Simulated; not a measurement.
CsSrZnSe$_{3}$: reading a single point

```
CELL_PARAMETERS angstrom
4.21408 -0.00818 -0.01025
2.12285 -8.13419 0.00860
0.02711 0.01879 -11.05228
ATOMIC_POSITIONS crystal
Sr 0.01406 0.98304 0.01634
Sr 0.01913 0.00653 0.48509
Cs 0.73384 0.51365 0.74535
Cs 0.14164 0.49330 0.24888
Se 0.39110 0.24527 0.93007
Se 0.64114 0.74988 0.43888
Se 0.61236 0.75847 0.08626
Se 0.41561 0.21926 0.55007
Se 0.01983 0.89000 0.76068
Se 0.91012 0.10208 0.25392
Zn 0.44238 0.11879 0.75412
Zn 0.53897 0.91426 0.25766
```

The numbers come from plane-wave PAW DFT: PBE, no spin polarisation, 420 eV, 5×3×2 (shifted by 0, 0.5, 0 steps) k points, fermi-dirac occupations (width 0.1 eV). Nothing was relaxed.

Question: What does the stress say?

Answer: The pressure is 4.8 GPa (compression positive), so with the atoms held at these fractions the cell would first expand; the forces are large, so a full relaxation may end otherwise. The principal stresses 2.7, 3.9, 7.8 GPa differ, so its shape would change too.

Question: Where is the largest force?

Answer: The largest is on Sr2: 2.32 eV/Å, components (0.01, 1.41, -1.85). It makes 159° with the line to a nearest neighbour, Se10 at 2.69 Å, pointing away from it.

Question: Is it stable against the elements?

Answer: -0.99 eV an atom against the elements' usual phases (free molecules for gases, crystals otherwise, with no correction for O₂ or N₂), so it is bound against them; other compounds may still compete. Relaxing would lower it.

Question: How is the charge shared?

Answer: Bader charges in e: Cs +0.78, Sr +1.36 to +1.39, Zn +0.61, Se -0.97 to -0.88. In the mean Sr gives up most and Se takes most.

Question: What happens at the Fermi level?

Answer: It is a metal, with about 9.4 states/eV a cell as the mean within 0.25 eV of the Fermi level, mostly Se p (95 %).

Origin: a cell with some sites substituted, so it need not be a known compound. Caveats: many states at the Fermi level without spin polarisation, so a magnetic state may lie lower; the k mesh is coarse if the cell is a metal; atoms or cell far from equilibrium.

Run time: the run behind this (12 atoms in its input) took 2 min of wall time on 2 threads (processor not recorded). The program was a development build.
